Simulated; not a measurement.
Y started on an In site and an O vacancy, 2.21 Å apart on the ideal sites in bixbyite In2O3, 79 atoms, charge −1

These are results of an electronic-structure code, DFT, PBEsol, PAW, plane waves, not measurements.

Command:

```sh
dft run in.yaml --threads 8 --pin off --max-ram 118750MiB --runs-dir r --events-out ev --progress --plain --backend cuda --devices 0, --max-vram 170GiB
```

The input less its lattice and atoms (starting moments on atoms near the defect: 1 μB in all):

```yaml
crystal:
  symmetry: { detect: false }
kpoints:
  mp_grid: { grid: [1, 1, 1], shift: [0.25, 0.25, 0.25] }
hamiltonian:
  xc: pbesol
total_charge: -1
magnetization:
  spin_polarized: true
scf:
  occupations: { method: fermi_dirac, width: 0.01 }
relax:
  f_tol: 0.03
  max_steps: 80
  escape_saddle: false
  adjacent_minimum: "off"
output:
  forces: true
  eigenvalues: true
  populations: true
  charged_corrections: { epsilon: 9 }
```

Start:

```xyz
79
Lattice="10.1614 0.0000 0.0000 0.0000 10.1614 0.0000 0.0000 0.0000 10.1614" Properties=species:S:1:pos:R:3 pbc="T T T"
In    2.5641    2.5295    2.5331
In    4.7399    0.0170    2.5460
In    0.3627   10.1507    7.5931
In    2.5619    4.7461    0.0115
In    7.6040    0.3527    0.0220
In    0.0187    2.5242    4.7321
In    0.0012    7.6561    0.3038
In    0.3507    5.0592    2.5553
In    2.5139    0.3349    5.0763
In    5.0754    2.5297    0.3238
In    7.6275    5.3945   10.1318
In    2.5213    9.8260   10.1448
In    5.1022    2.5393    5.4210
In    5.3960   10.1362    7.6090
In    9.8007   10.1409    2.5211
In    7.6036    2.5333    2.4925
In    7.6204    4.6823    5.0553
In    2.5573    5.4421    5.0800
In   10.1374    7.6364    5.4383
In   10.1513    2.5426    9.7993
In    2.5459    7.6301    2.5156
In    5.0980    7.6325    4.7039
In    2.5293    2.5744    7.6501
In    4.7159    5.0620    7.6104
In    7.5908    7.6356    7.6024
In    2.5553    7.6066    7.6210
In    7.6074    7.6547    2.5180
In    7.5829    2.5477    7.6305
In    9.8079    5.1076    7.5798
In    7.6011    9.8310    5.0946
In    5.0737    7.5738    9.8273
O     3.9880    1.5479    3.8930
O     1.1049    1.5644    6.2629
O     3.8911    3.9594    1.5815
O     3.8305    6.1925    3.5242
O     6.2739    1.0994    1.5792
O     1.5910    3.9128    3.9589
O     3.5019    3.9139    6.2075
O     1.5690    6.3128    1.1115
O     1.0894    3.5153    1.2089
O     1.1911    1.0943    3.5036
O     3.4855    1.2128    1.1299
O     6.2135    6.6229    1.1950
O     3.9555    8.5913    1.1876
O     8.5830    8.9761    1.1031
O     6.6145    3.8984    1.0931
O     8.9265    1.1070    8.6091
O     6.6748    1.2111    6.1979
O     8.5724    1.1791    3.9393
O     3.9122    1.1144    6.6040
O     9.0281    3.5085    6.2458
O     9.0182    1.5922    1.2295
O     8.9711    3.9686    3.5190
O     8.9459    6.1472    1.5820
O     1.1339    8.6261    8.9814
O     1.2174    6.1781    6.6566
O     1.2265    3.9620    8.5682
O     1.1236    6.6759    3.8678
O     6.2883    9.0584    3.5461
O     1.1897    9.0473    1.5858
O     3.5257    8.9156    3.9337
O     1.5797    8.9660    6.1877
O     3.5147    6.2699    9.0381
O     3.9355    3.5174    8.9574
O     6.2035    1.5784    8.9596
O     1.5564    1.1900    9.0547
O     9.0747    6.6534    8.9479
O     8.9956    9.0264    6.6660
O     6.6349    8.9497    9.0512
O     6.1940    8.6147    6.2969
O     3.9411    6.6495    6.2824
O     9.0660    8.5690    3.8609
O     6.2981    6.2121    8.6014
O     6.2678    3.9342    6.6851
O     3.8570    9.0146    8.5897
O     8.5353    6.3234    6.1767
O     6.6542    6.2758    3.9801
O     8.5891    3.8861    9.0510
Y     5.4240    5.0864    2.5824
```

Steps:

```
 step  energy less the first (eV)  largest force component (eV/Å)
start                       0.000                           0.794
    1                      -0.587                           0.381
    2                      -0.717                           0.097
    3                      -0.720                           0.104
    4                      -0.724                           0.024
```

End:

```
In O Y
1.0
    10.16144    0.00000    0.00000
     0.00000   10.16144    0.00000
     0.00000    0.00000   10.16144
In O Y
31 47 1
Direct
  0.24572 0.24827 0.24683
  0.46462 0.99750 0.24832
  0.03499 0.00056 0.74959
  0.24741 0.46605 0.99808
  0.74990 0.03350 0.99974
  0.99983 0.24943 0.46697
  0.99931 0.74993 0.03383
  0.03081 0.49931 0.25018
  0.25166 0.03589 0.49965
  0.49773 0.24692 0.03173
  0.75045 0.53171 0.99923
  0.24919 0.96540 0.99865
  0.50897 0.25315 0.52107
  0.53368 0.00221 0.74820
  0.96539 0.00015 0.24967
  0.74473 0.24494 0.25510
  0.75469 0.46927 0.50529
  0.24757 0.53317 0.50070
  0.00109 0.75162 0.53481
  0.99944 0.24820 0.96619
  0.24571 0.75125 0.25135
  0.49794 0.75179 0.46854
  0.25315 0.25008 0.74721
  0.46658 0.49980 0.74858
  0.75054 0.75072 0.75148
  0.25044 0.75055 0.74996
  0.75069 0.75053 0.25128
  0.75118 0.24953 0.74993
  0.96834 0.50039 0.75194
  0.75027 0.96476 0.50109
  0.49980 0.75139 0.96398
  0.39004 0.15610 0.37632
  0.11128 0.15469 0.61751
  0.37666 0.38816 0.15240
  0.37644 0.61221 0.34691
  0.61584 0.10679 0.15330
  0.15111 0.38184 0.38894
  0.34863 0.38243 0.60650
  0.15218 0.61734 0.11020
  0.10577 0.34580 0.11740
  0.11725 0.10940 0.34554
  0.34420 0.11657 0.10795
  0.60986 0.65577 0.11702
  0.38827 0.84302 0.11737
  0.84500 0.88142 0.10996
  0.65343 0.37728 0.11083
  0.88247 0.10912 0.84614
  0.65729 0.11833 0.60960
  0.84664 0.11643 0.39197
  0.38685 0.11417 0.64835
  0.89314 0.34590 0.61994
  0.88684 0.15521 0.12005
  0.87504 0.39000 0.34708
  0.87883 0.60881 0.15543
  0.10940 0.84503 0.88160
  0.11878 0.61039 0.65511
  0.11908 0.38847 0.84458
  0.10626 0.65372 0.38226
  0.61711 0.88752 0.34590
  0.11685 0.89082 0.15399
  0.34502 0.88307 0.38989
  0.15599 0.88305 0.60951
  0.34567 0.61805 0.89001
  0.39095 0.34616 0.88074
  0.61051 0.15470 0.88106
  0.15556 0.11853 0.88859
  0.89010 0.65359 0.88313
  0.88273 0.89027 0.65526
  0.65392 0.88258 0.88952
  0.61014 0.84589 0.61878
  0.39003 0.65467 0.61837
  0.88980 0.84548 0.38247
  0.61830 0.60897 0.84612
  0.62076 0.39171 0.65148
  0.38206 0.89198 0.84399
  0.84805 0.61961 0.61230
  0.65308 0.61515 0.39510
  0.84614 0.38125 0.89043
  0.53112 0.50362 0.24665
```

The run converged.

Time: 7.8 s of wall time on one NVIDIA GB200 with 8 processor threads, on a host shared with other runs; peak host memory 2.1 GiB.

(1) How much energy did the relaxation gain, and which atom moved most?

The moment started at 1 μB and ended at 0.9 μB; no other spin state is shown. The one k point has no symmetry partners, which can distort the end along one axis.

Results:

(1) 0.72 eV in 4 steps, from a start with small random displacements; atom 13 (In) moved 0.15 Å, the median atom 0.04 Å (drift of the whole cell removed).
